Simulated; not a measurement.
Method: DFT PBE, scalar-relativistic, plane waves, PAW. All cells share a 420 eV cutoff and Γ-centred k meshes spaced about 0.3 Å⁻¹ or finer (0.25 for metals, 2π included). No spin polarisation in the final relaxations.

Temperature and zero-point effects are left out. All come from trial cells, and lower structures may exist.

Question: Order these relaxed structures of TiNbTe3 by energy, lowest first, with the energy over the lowest of them.
A.

Space group P-31m (No. 162). a = 6.671 Å, b = 6.671 Å, c = 6.575 Å, α = 90.00°, β = 90.00°, γ = 120.00°
```tsv
atom	site	symmetry	x	y	z
Ti	1b	-3.m	0.0000	0.0000	0.5000
Ti	1a	-3.m	0.0000	0.0000	0.0000
Nb	2c	3.2	0.6667	0.3333	0.0000
Te	6k	..m	0.0000	0.6608	0.7349
```

B.

Space group P2_1/m (No. 11). a = 7.203 Å, b = 3.691 Å, c = 9.731 Å, α = 90.00°, β = 105.35°, γ = 90.00°
| atom | site | symmetry | x | y | z |
| --- | --- | --- | --- | --- | --- |
| Ti | 2e | m | 0.2938 | 0.2500 | 0.4991 |
| Nb | 2e | m | 0.1104 | 0.2500 | 0.1323 |
| Te | 2e | m | 0.7235 | 0.2500 | 0.0133 |
| Te | 2e | m | 0.5081 | 0.2500 | 0.3076 |
| Te | 2e | m | 0.0191 | 0.7500 | 0.3389 |

C.

Space group R-3:H (No. 148). a = 6.908 Å, b = 6.908 Å, c = 18.770 Å, α = 90.00°, β = 90.00°, γ = 120.00°
| atom | site | symmetry | x | y | z |
| --- | --- | --- | --- | --- | --- |
| Ti | 6c | 3. | 0.0000 | 0.0000 | 0.3249 |
| Nb | 6c | 3. | 0.0000 | 0.0000 | 0.1725 |
| Te | 18f | 1 | 0.6613 | 0.9823 | 0.0823 |

Answer: B (0 meV/atom), A (57 meV/atom), C (72 meV/atom). Forms: B P2_1/m; A P-31m; C Ti and Nb ordered on corundum sites, R-3. Counting Te atoms around Nb and Ti (those within 1.25 times the shortest such distance or 1.15 times the sum of covalent radii, 1.27 where that leaves under three): B has Ti 6, Nb 6; A has Ti 6, Nb 6; C has Ti 6, Nb 6.

Spin–orbit coupling, which can matter for Te, is left out. With atoms moved at random, P2_1/m came back. Without a clear test, and held by symmetry: P-31m and R-3.

Some structure types and database cells were kept out of the candidates from the start, so a known form may be missing.

Time and hardware: 6 of the runs behind this (PBE cell relaxation; inputs of 10 atoms) took 36 s to 7.1 min of wall time each (median 2.8 min), on one thread of Intel Xeon Platinum 8488C (Sapphire Rapids). Launch command: `dft run input.yaml --threads 1 --pin off --max-ram 2560MiB --backend cpu --events-out ev --progress --plain --runs-dir out`. The hosts were shared, so the times are rough. The program was a development build.
